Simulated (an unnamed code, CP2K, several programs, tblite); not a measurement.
Energy against volume for an ordered 4-atom cell of Hg2SeO on the zincblende lattice (P-4m2), at fixed shape and fractional coordinates, computed by several methods (PBE and r2SCAN, where shown, with plane waves in the unnamed code); the cell shown is that of r2SCAN. With free coordinates or axes held, a curve is too stiff, and on another method's shape its minimum isn't the method's own volume. It is tetragonal, P-4m2 (No. 115); a = 4.076 Å, c = 5.511 Å in the conventional setting, 22.88 Å³ an atom. O is surrounded by 4 Hg at 2.30 Å; Hg is surrounded by 2 O at 2.30 Å and 2 Se at 2.64 Å; Se is surrounded by 4 Hg at 2.64 Å. No spin polarisation and no zero-point or thermal motion; the cell was built from a prototype and may be hypothetical. Energies count from each curve's lowest point; fits are third-order Birch-Murnaghan.

```cif
data_structure
_symmetry_space_group_name_H-M 'P-4m2'
_symmetry_Int_Tables_number 115
_cell_length_a 4.0756
_cell_length_b 4.0756
_cell_length_c 5.5109
_cell_angle_alpha 90.000
_cell_angle_beta 90.000
_cell_angle_gamma 90.000
_cell_volume 91.54
loop_
_atom_site_label
_atom_site_type_symbol
_atom_site_symmetry_multiplicity
_atom_site_Wyckoff_symbol
_atom_site_fract_x
_atom_site_fract_y
_atom_site_fract_z
_atom_site_occupancy
O1 O 1 a 0.00000 0.00000 0.00000 1
Hg1 Hg 2 g 0.00000 0.50000 0.80509 1
Se1 Se 1 c 0.50000 0.50000 0.50000 1
```

Question: GFN1-xTB (tblite), on the shape of the cell shown, as a cluster of 32 atoms at the zone centre, gives
```tsv
V (Å³/atom)	E (meV/atom)
20.138	15.94
21.511	0.00
22.884	8.66
24.257	35.77
25.631	77.11
```
What equilibrium volume and bulk modulus follow?

Answer: V₀ = 21.66 Å³ an atom and B₀ = 44 GPa.

light PBE (260 eV and a coarse mesh), on the shape of the cell shown:

| V (Å³/atom) | E (meV/atom) |
| --- | --- |
| 21.054 | 147.35 |
| 21.969 | 71.62 |
| 22.884 | 75.35 |
| 23.800 | 16.11 |
| 24.715 | 0.00 |
| 25.631 | 67.95 |

The points scatter about the fit by more than 0.3 meV an atom, since at so low a cutoff the number of plane waves jumps with the volume, so no fit is quoted.

PBE/SZV (CP2K), on the shape of the cell shown:
```
V (Å³/atom)  E (meV/atom)
     20.138        313.02
     21.511        151.69
     22.884         57.66
     24.257         11.36
     25.631          0.00
```
V₀ = 25.50 Å³ an atom and B₀ = 56 GPa. The lowest point lies at an end of the range, so the fit is barely bracketed.

Question: PBE/DZVP (CP2K), on the shape of the cell shown, gives
```tsv
V (Å³/atom)	E (meV/atom)
20.138	170.86
21.511	64.34
22.884	13.02
24.257	0.00
25.631	14.49
```
What equilibrium volume and bulk modulus follow?

Answer: V₀ = 24.14 Å³ an atom and B₀ = 57 GPa.

Question: r2SCAN, on the shape of its own relaxed cell, gives
```
V (Å³/atom)  E (meV/atom)
     21.511         20.17
     22.198          4.75
     22.884          0.00
     23.571          4.19
     24.257         15.86
```
What equilibrium volume and bulk modulus follow?

Answer: V₀ = 22.89 Å³ an atom and B₀ = 69 GPa.

Wall time of the runs, where recorded: PBE single point in the unnamed code (6 runs, 4 atoms), 0.54 to 0.85 s each on 2 threads; r2SCAN single point in the unnamed code (5 runs, 4 atoms), 7.9 to 10 s each on 2 threads. They ran on Arm Neoverse V2. The times give a sense of scale, and aren't a controlled comparison. The hosts were shared, and the unnamed code was a development build.
